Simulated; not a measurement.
The calculation used DFT PBE, scalar-relativistic, plane waves, PAW. All cells share a 420 eV cutoff and Γ-centred k meshes spaced at most about 0.3 Å⁻¹ (about 0.25 or finer for metals, 2π included). No spin polarisation in the final relaxations.

Temperature and zero-point effects are left out.

Two forms of BaHPb were relaxed alike.

1.

```
Ba H Pb
1.0
     4.99442    0.00000    0.00000
     0.00000    4.99442    0.00000
     0.00000    0.00000    4.51913
Ba H Pb
1 1 1
Direct
  0.00000 0.00000 0.00000
  0.50000 0.50000 0.50000
  0.50000 0.50000 0.00000
```

2.

```
Ba H Pb
1.0
     4.36032    0.00000    0.00000
    -2.18016    3.77615    0.00000
     0.00000    0.00000    5.28196
Ba H Pb
1 1 1
Direct
  0.00000 0.00000 0.00000
  0.66667 0.33333 0.50000
  0.33333 0.66667 0.50000
```

Task: Which is lower in energy, and by how much?

Result: Cell 2 is lower, by 221 meV/atom. Cell 1 has space group P4/mmm (No. 123), 37.6 Å³/atom and no gap on its mesh; cell 2 has space group P-6m2 (No. 187), 29.0 Å³/atom and no gap. Counting H atoms around Ba and Pb (those within 1.25 times the shortest such distance or 1.15 times the sum of covalent radii; the shortest distance is added where it is long for a bond), cell 1 has Ba 8 from 4.2 Å, Pb 2 and cell 2 has Ba 6 from 3.6 Å, Pb 3. The denser one is the lower, and pressure would at first widen the difference. In cell 1, Ba is surrounded by 4 Pb at 3.53 Å, 8 H at 4.19 Å and 2 Ba at 4.52 Å; H has 2 Pb at 2.26 Å; Pb is surrounded by 2 H at 2.26 Å and 4 Ba at 3.53 Å. In cell 2, Ba is surrounded by 6 H at 3.65 Å, 6 Pb at 3.65 Å and 6 Ba at 4.36 Å; H has 3 Pb at 2.52 Å and 6 Ba at 3.65 Å; Pb has 3 H at 2.52 Å and 6 Ba at 3.65 Å. Both come from invented guesses.

These runs have no spin–orbit coupling, which can matter for Pb. With hydrogen, zero-point motion can shift such differences by 10 meV/atom or more. A magnetic state wasn't ruled out in cells without spin, among them P4/mmm, P-6m2. Cells relaxed within their symmetry can be saddle points.

Run times: of two of the runs behind this (PBE cell relaxation; inputs of 3 atoms), the shorter needed 33 s of wall time and the longer 53 s, on one thread of Intel Xeon 6975P-C (Granite Rapids). Launch command: `dft run input.yaml --threads 1 --pin off --max-ram 2048MiB --backend cpu --events-out ev --progress --plain --runs-dir out`. The hosts were shared, and the program was a development build.
